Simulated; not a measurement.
F started on a N site in β-Si3N4, 42 atoms, charge 0 (first site at 0.700, 0.670, 0.417 in fractions of the cell)

All numbers come from an electronic-structure code (PAW, plane waves, no spin–orbit coupling) at the single k point (¼, ¼, ¼) without its symmetry partners. The atoms were relaxed with PBEsol in a fixed cell; other functionals are single points on those atoms unless said otherwise. The valence top and gap of the host come from its small cell on a dense mesh, with the band extrema sought between the mesh points, lined up by the mean potential, PBEsol gap 4.19 eV, HSE06 gap 5.76 eV.

Cell: a = 7.625 Å, b = 7.625 Å, c = 8.731 Å, α = 90.00°, β = 90.00°, γ = 120.00°.

Nearest atoms after relaxation, from the placed atom (for vacancies from the middle of the vacant sites): Si at 1.78 Å, Si at 1.78 Å, N at 2.25 Å, N at 2.41 Å, N at 2.41 Å, Si at 2.56 Å, Si at 2.60 Å, N at 2.61 Å.

Chemical potentials μ are those of reference phases of the elements at zero temperature by the same functional (the usual solids, diamond for C, grey Sn, and the molecules H2, N2, O2, F2, Cl2, Br2 and S8).

| functional | E(defect) − E(host) − Σ nμ + q·E_VBM (eV) | monopole (eV) | alignment (eV) | formation energy at E_F = VBM (eV) | moment (μB) | wall time, shared host |
| --- | --- | --- | --- | --- | --- | --- |
| PBEsol | 2.29 | 0.00 | 0.00 | 2.29 | 0 (no spin) | 56 s on NVIDIA H100 (relaxation) |
| HSE06 | 2.51 | 0.00 | 0.00 | 2.51 | 0 (no spin) | 13 s on NVIDIA H100 |

HSE06 one-electron levels near the gap (the ten most localised at most), from the host's valence top:

| level (eV) | spin | filling | atoms sharing it | element of the atom with most weight |
| --- | --- | --- | --- | --- |
| 0.75 | both | 2.00 | 7.0 | Si |
| 5.42 | both | 0.00 | 9.4 | Si |

All elements are taken at their own reference at once; growth conditions shift these energies, within the limits that competing phases set.

One k point and a cell of this size can leave errors of several tenths of an eV in such numbers.
